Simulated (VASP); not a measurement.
Write the native input for VASP 6.6.1 that does the following.

```
Task                   : single point
Functional             : PBEsol
Potentials or basis    : VASP PAW PBE potentials, release 64 (Na_pv, Ti_sv, O)
Cutoff                 : 520 eV
k mesh                 : 7 × 7 × 7
Occupations            : gaussian, width 0.05 eV
Spin                   : collinear spin, ferromagnetic start
Starting moments       : [0.0, 1.0, 0.0, 0.0] μB
Hubbard terms          : Ti d U = 4 eV
Further INCAR settings : ALGO = Normal; EDIFF = 1e-07
```

The structure of NaTiO2 lies in POSCAR:

```
NaTiO2
1.0
    1.5295050700      0.8830601600      5.5526870600
   -1.5295050700      0.8830601600      5.5526870600
    0.0000000000     -1.7661203300      5.5526870600
Na Ti O
1 1 2
Direct
    0.5000000000      0.5000000000      0.5000000000
    0.0000000000      0.0000000000      0.0000000000
    0.2667000000      0.2667000000      0.2667000000
    0.7333000000      0.7333000000      0.7333000000
```

The cell comes from a database or a generator and needn't be the stable form of this composition.

These files were run (other wordings do the same):

INCAR

```
  PREC = Accurate
  ENCUT = 520
  EDIFF = 1E-7
  ISMEAR = 0
  SIGMA = 0.05
  LREAL = False
  LASPH = True
  NELM = 80
  ALGO = Normal
  ISIF = 2
  LWAVE = False
  LCHARG = False
  ISPIN = 2
  MAGMOM = 0 1 0 0
  LORBIT = 11
  LMAXMIX = 4
  LDAU = True
  LDAUTYPE = 2
  LDAUL = -1 2 -1
  LDAUU = 0 4 0
  LDAUJ = 0 0 0
  LDAUPRINT = 1
  GGA = PS
```

KPOINTS

```
regular mesh
0
Gamma
  7 7 7
```

Potentials or basis: VASP PAW PBE potentials, release 64 (Na_pv, Ti_sv, O).

Command:

```bash
$ cat potpaw_PBE.64/Na_pv/POTCAR potpaw_PBE.64/Ti_sv/POTCAR potpaw_PBE.64/O/POTCAR > POTCAR
$ mpirun -np 1 vasp_std > vasp.out
```

It gave:

- Pressure: -1.5 GPa
- Largest force: 0.463 eV/Å
- Band gap on the k mesh: none (metal or under the smearing width)
- Net moment: 1.00 μB per cell
- Site moments: Na +0.00; Ti +0.86; O -0.01 μB
- Valence electrons inside the program's atomic spheres: Na 6.06; Ti 10.14; O 5.03

Caveat: the PAW data sets were made with another functional, which shifts forces and pressure a little.

It took 5.3 min on 1 thread of Intel(R) Xeon(R) Platinum 8259CL CPU @ 2.50GHz (Skylake/Cascade Lake), with other jobs on the host, peak memory 0.42 GiB.
